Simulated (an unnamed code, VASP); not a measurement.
**One calculation of AgI, two programs**

```
Ag I
1.0
     0.00000    2.77055    2.77055
     2.77055    0.00000    2.77055
     2.77055    2.77055    0.00000
Ag I
1 1
Cartesian
  2.7706 2.7706 2.7706
  0.0000 0.0000 0.0000
```

Alike in both runs: functional PBEsol; k mesh 7 × 7 × 7; occupations fermi-dirac, width 0.0627 eV; no spin polarisation.

The unnamed code relaxed the structure, and its values are those at the end. VASP's run is a single point on that final structure, the one shown.

|  | VASP | unnamed code |
| --- | --- | --- |
| version | VASP 6.6.1 | unnamed code |
| potentials or method | VASP PAW PBE potentials, release 64 (Ag, I) | PAW plane waves |
| plane-wave cutoff (eV) | 520 | 420 |
| valence electrons in the cell | 18 | 36 |

```tsv
	VASP	unnamed code	unnamed code less VASP
pressure (GPa)	19.9	20.0	+0.07
```

With one functional, cell and mesh, what is left measures potentials, basis and numerics. The two sets of potentials don't hold the same shells in valence.

Caveats: so large a pressure means that the cell lies far from this level's equilibrium, or that cutoff or potentials fall short (VASP); the potentials were made for another functional, which shifts forces and pressure (VASP). Spin-orbit coupling is left out, which matters for the levels of I.

Run times:

|  | unnamed code | VASP |
| --- | --- | --- |
| wall time | 10 s | not given |
| run on | 2 threads | 1 core |
| processor | Intel Xeon 6975P-C (Granite Rapids) | Intel Xeon Platinum 8488C (Sapphire Rapids) |
| launch command | `dft run input.yaml --threads 2 --pin off --max-ram 3584MiB --backend cpu --events-out ev --progress --plain --runs-dir out` | `mpirun -np 1 vasp_std > vasp.out` |

Each run was timed once on a shared host, so it is rough. The unnamed code's time covers its whole relaxation, of 7 steps. The unnamed code was a development build.
